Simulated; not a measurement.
Calculation for Re (triangular monolayer): DFT, PBE, all-electron PAW with datasets made for the crystal, scalar-relativistic.

The layer was relaxed from a prototype, whose stability wasn't tested.

Command: `dft run input.yaml --threads 2 --pin off --max-ram 4096MiB --backend cpu --events-out ev --progress --plain --runs-dir out`

```yaml
crystal:
  lattice:
    - [2.5770817229, 0.0, 0.0]
    - [-1.2885408615, 2.2318182397, 0.0]
    - [0.0, 0.0, 16.0]
  atoms:
    - { symbol: Re, position: [0.0, 0.0, 0.5] }
kpoints:
  mp_grid: { grid: [15, 15, 1] }
scf:
  occupations: { method: fermi_dirac, width: 0.03 }
hamiltonian:
  xc: pbe
  pseudopotentials: { kind: all_electron, datasets: crystal }
output:
  forces: true
  stress: true
  eigenvalues: true
  efg: { contact_densities: true }
efield:
  axis: 3
  amplitude: 0
  dipole_correction: true
```

Output:

```
hamiltonian.pseudopotentials.datasets: crystal makes datasets for this crystal and solves the spheres of its atoms anew in each pass: cutoff 300.0 eV, the density's 1200.0 eV; for an error of 0.50 meV an atom under PBE, 0.5 meV for the cell; an energy difference from a run of another recipe may be off by several times the error for the cell, under r2SCAN by more, where some 0.1 meV an atom stays at smaller errors; Re in spheres of 1.286 Å, 15 of its electrons in bands, 14 on its site; only band paths and densities of states list, in semicore columns, the levels of the semicore shells that are solved separately: 4f of Re
Re: output.efg is read without spin–orbit coupling, which moves field gradients at and beside such atoms by some per cent and up to a factor of two; PAW files take it under magnetization.noncollinear and magnetization.spin_orbit
Engine: dft
Pseudopotentials: kind: all_electron
Pseudopotential: Re, paw, valence charge 29, recommended cutoff 300 eV (normal), crystal/all_electron/pbe/scalar/gaussian/Re, Koelling and Harmon's equation, gaussian nucleus
Functional definition: PBE
  parameter kappa = 0.804
  parameter beta = 0.06672455060314922
  exchange = pbe_x(kappa = kappa, mu = beta*pi^2/3)
  correlation = pbe_c(beta = beta)
Crystal: 1 atoms, lattice volume = 92.025 Å³
Basis set: ecut = 300 eV, 1113 PW (Γ), exchange–correlation on 30×30×192 points (8 copies of the dense FFT grid, shifted against one another)
Bands: 12, of which v1, the nominal top of the filled ones, is band 8 counted from 1 (7 counted from 0)
Symmetry: 12 space group operations
k-points: 27 of 225
Non-local potential: Re, projectors of the file, l = 0: 2, l = 1: 2, l = 2: 2
PAW form: soft (Blöchl's): semilocal exchange-correlation on the pseudo side does not see the compensation charge
PAW one-centre angular grid: Re, 590 points (default); XC on its mesh's 1797 points in the sphere
Initial density: superposition of atomic densities (neutral atoms: chi_scale 0, normalization atom)
Initial wavefunctions: pseudopotential atomic-orbital guess
Functional: x = pbe(κ = 0.804, μ = 0.2195149727645171), c = pbe(β = 0.06672455060314922)
iter 1 solved again at ethr=1.42e-2 eV; its pass at ethr=1.00e-1 eV (dr2=2.13e0 eV) is discarded
SCF iter   1: F=—  HF=-454151.130208 eV  |F-HF|=—  |Δ(HF+E_count)|=         —  Δρ=4.83e-2  dr2=2.21e0  ethr=1.42e-2  p=0.000 e·Å  D=1.29e-13 V/Å  ΔV_dip=-0.00 eV  dr2_dipole=2.26e-26  V_vac-E_F(+/−)=5.38/5.38 eV  ⟨swp⟩=3.2  Hψ=1883  notcnv=0
efield: sawtooth ramp at fractional position 0.9500 (placed from the atoms, in the widest stretch of the axis that holds none; the zero of the levels goes with the place), width 0.1000; the density the first Hamiltonian is built on has a dipole p = 0.000 e·Å; the dipole correction subtracts the counter field D = 1.29e-13 V/Å, which shifts the + side's vacuum level by -0.00 eV against the − side's; the planar-averaged density in the ramp window peaks in size at 3.9e-6 e/Å³
preconditioner: auto → LDOS  [metal: Δε(μ)=0.096 eV  Ē_g=7.706 eV  σ=0.030 eV  W_gap=0.50  n_scr=10 (ndim 8)  ℏωp=10.2 eV  f_vac=0.698  D(μ)=1.25/eV (n_scr^D=6)  β→1.0]
SCF iter   2: F=—  HF=-454150.534017 eV  |F-HF|=—  |Δ(HF+E_count)|=   5.96e-1  Δρ=1.80e-2  dr2=3.43e-1  ethr=1.42e-2  p=-0.000 e·Å  D=-1.62e-11 V/Å  ΔV_dip=0.00 eV  dr2_dipole=2.13e-21  V_vac-E_F(+/−)=5.13/5.13 eV  ⟨swp⟩=3.8  Hψ=854  notcnv=0  defer=17
iter 3 solved again at ethr=2.03e-4 eV; its pass at ethr=2.29e-3 eV (dr2=3.04e-2 eV) is discarded
SCF iter   3: F=—  HF=-454150.464228 eV  |F-HF|=—  |Δ(HF+E_count)|=   6.98e-2  Δρ=6.34e-3  dr2=3.06e-2  ethr=2.03e-4  p=-0.000 e·Å  D=-6.36e-8 V/Å  ΔV_dip=0.00 eV  dr2_dipole=2.78e-14  V_vac-E_F(+/−)=5.36/5.36 eV  ⟨swp⟩=2.6  Hψ=1626  notcnv=0  defer=11
SCF iter   4: F=—  HF=-454150.460842 eV  |F-HF|=—  |Δ(HF+E_count)|=   3.39e-3  Δρ=1.33e-3  dr2=5.16e-3  ethr=2.03e-4  p=-0.000 e·Å  D=-1.35e-7 V/Å  ΔV_dip=0.00 eV  dr2_dipole=9.20e-14  V_vac-E_F(+/−)=5.47/5.47 eV  ⟨swp⟩=4.1  Hψ=750  notcnv=0  defer=23
SCF iter   5: F=—  HF=-454150.461150 eV  |F-HF|=—  |Δ(HF+E_count)|=   3.08e-4  Δρ=5.03e-4  dr2=2.96e-4  ethr=3.44e-5  p=-0.000 e·Å  D=-9.38e-8 V/Å  ΔV_dip=0.00 eV  dr2_dipole=1.59e-14  V_vac-E_F(+/−)=5.58/5.58 eV  ⟨swp⟩=3.8  Hψ=916  notcnv=0  defer=20
SCF iter   6: F=—  HF=-454150.461218 eV  |F-HF|=—  |Δ(HF+E_count)|=   6.84e-5  Δρ=1.62e-4  dr2=4.57e-5  ethr=1.97e-6  p=-0.000 e·Å  D=-4.91e-8 V/Å  ΔV_dip=0.00 eV  dr2_dipole=7.77e-15  V_vac-E_F(+/−)=5.63/5.63 eV  ⟨swp⟩=2.9  Hψ=610  notcnv=0  defer=21
SCF iter   7: F=—  HF=-454150.461226 eV  |F-HF|=—  |Δ(HF+E_count)|=   7.91e-6  Δρ=6.95e-5  dr2=4.86e-6  ethr=3.05e-7  p=-0.000 e·Å  D=-2.04e-8 V/Å  ΔV_dip=0.00 eV  dr2_dipole=1.63e-16  V_vac-E_F(+/−)=5.64/5.64 eV  ⟨swp⟩=3.7  Hψ=663  notcnv=0  defer=13
SCF iter   8: F=—  HF=-454150.461226 eV  |F-HF|=—  |Δ(HF+E_count)|=   1.27e-7  Δρ=1.15e-5  dr2=1.95e-7  ethr=3.24e-8  p=-0.000 e·Å  D=-7.61e-9 V/Å  ΔV_dip=0.00 eV  dr2_dipole=2.93e-16  V_vac-E_F(+/−)=5.65/5.65 eV  ⟨swp⟩=3.1  Hψ=680  notcnv=0
SCF iter   9: F=-454150.461226 eV  HF=-454150.461226 eV  |F-HF|=2.15e-9  |Δ(HF+E_count)|=   1.28e-7  Δρ=2.97e-6  dr2=7.20e-9  ethr=1.30e-9  p=-0.000 e·Å  D=-1.59e-9 V/Å  ΔV_dip=0.00 eV  dr2_dipole=5.13e-17  V_vac-E_F(+/−)=5.65/5.65 eV  ⟨swp⟩=3.0  Hψ=616  notcnv=0
SCF 1 converged in 9 iterations: F = -454150.461229 eV  dr2 = 7.20e-9
  Residual-converged pass: ⟨swp⟩=3.0  Hψ=703  notcnv=0  max |occ|·‖R‖ = 3.7e-6 eV (tolerance 3.7e-6 eV)  dr2=7.29e-9  dr2_onsite=2.23e-9  max |Δocc| = 2.4e-10
  greatest PAW one-centre occupation: 0.996 electrons in one spin orbital (limit 2), on the Re atom at site 0 (counted from 0), in its partial waves of l = 0
SCF converged after 9 iterations
Free energy (F): -454150.461229 eV
Harris-Foulkes:  -454150.461229 eV  (|F-HF|=2.15e-9)
Internal energy: -454150.455054 eV  (E = F + TS)
E sigma→0 (E₀):  -454150.458142 eV
Entropy (-TS):   -0.006175 eV (-6.175 meV/atom)
Past the cutoff: the bands carry plane waves up to 1.75 times it, of which those up to 1.5 times it add -0.000276 eV an atom, each by itself; the spheres take 0.000250 eV an atom off the energy for waves past 1.75 times it
By the cutoff:   a pressure is off by up to 0.005 GPa (1.2 times the spheres' own share and the shells' term, over an atom's volume, and 0.004 GPa: a bound that held against runs at twice the plane waves)
Past the cutoffs: a stress includes 0.0003 GPa for waves and charges beyond them, in addition to the slope of what the spheres take
In the spheres:  the bands' charges fall short by 1.6e-7 e at most (sound up to 1e-3), those of shells solved beside the bands by 1.5e-6 e (sound up to 5e-4)
Fermi energy:    0.323774 eV
Dipole field:    D = -0.000000 V/Å  (p = -0.000000 e·Å, saw-weighted, corrected)
Work function:   Φ+ = 5.6517 eV   Φ− = 5.6517 eV
Levels:          The Fermi level and band energies are counted from a zero that moves with the ramp; work functions are not
--- Per-component energies (eV) ---
  E_band       = -426.610223
  E_kinetic    = 277.580938
  E_local      = -33263.656030  (includes V_loc(G=0)·N_el)
  E_nonlocal   = 121.018837
  E_hartree    = 16306.344995
  E_xc         = -110.032367
  E_vxc        = -137.699374  (∫ρ·V_xc dr)
  E_paw        = -464356.641206  (= ΣΔE_a)
  E_vpaw       = -19172.010913  (= ΣTr[D̂ρ^β])
  E_efield     = 0.000000  (sawtooth field / dipole correction)
  E_vefield    = 0.000000  (∫n·V_field dr)
  E_ewald      = 7739.461168
  E_smearing   = -0.006175  (= −TS)
  E_closure    = 19135.468610  (closes the sum)
  Σ components = -454150.461229   (vs F -454150.461229, Δ=0.00e0)
  The terms above E_closure are by the made datasets' own strengths, without shells solved beside the bands.
--- Forces (eV/Å), atoms counted from 1 ---
  atom   1  Re    -0.00000000     0.00000000     0.00000002
  max |Σ_I F_I| component: 2.27e-8 eV/Å
--- Stress (GPa, compression-positive) ---
       -0.024160      -0.000000       0.000000
        0.000000      -0.024160      -0.000000
        0.000000       0.000000       0.000070
  P = ⅓ Tr σ = -0.0161 GPa (-0.161 kbar)
  It holds what live shells' own plane waves past their cutoff add
--- PAW observables at the nuclei: V_zz in 10²¹ V/m², potentials from the cell's mean, atoms counted from 1 ---
  atom   1  Re V_zz =   +51.520847   η = 0.0000   by run symmetry: allowed
            electrostatic potential = -15113.174755 V   contact ρ = 9538752.948033 e/Å³
--- Band table (eV; the first three rows and the last of 27) ---
  k-point 0: bands = ["-79.8513", "-41.8397", "-40.8262", "-40.8262", "-7.5356", "-2.2080", "-1.0331", "-1.0331", "0.6993", "3.1711"]
  k-point 1: bands = ["-79.8438", "-41.8291", "-40.9039", "-40.8437", "-7.2764", "-2.1135", "-1.2300", "-0.8233", "0.4015", "3.1024"]
  k-point 2: bands = ["-79.8225", "-41.7991", "-41.1206", "-40.8930", "-6.5598", "-1.8793", "-1.6419", "-0.3170", "-0.2055", "2.9129"]
  k-point 26: bands = ["-79.6532", "-42.0059", "-42.0059", "-41.5592", "-1.8039", "-1.8039", "-1.6046", "-1.6046", "1.0583", "9.2017"]
```

Spin–orbit coupling is left out, which matters for the heavy atoms.

The run behind this took 41 s (wall time) on 2 threads of Intel Xeon at 2.5 GHz (Skylake/Cascade Lake), with a peak memory of 0.62 GiB. The host was shared, so the time is rough. The program was a development build.
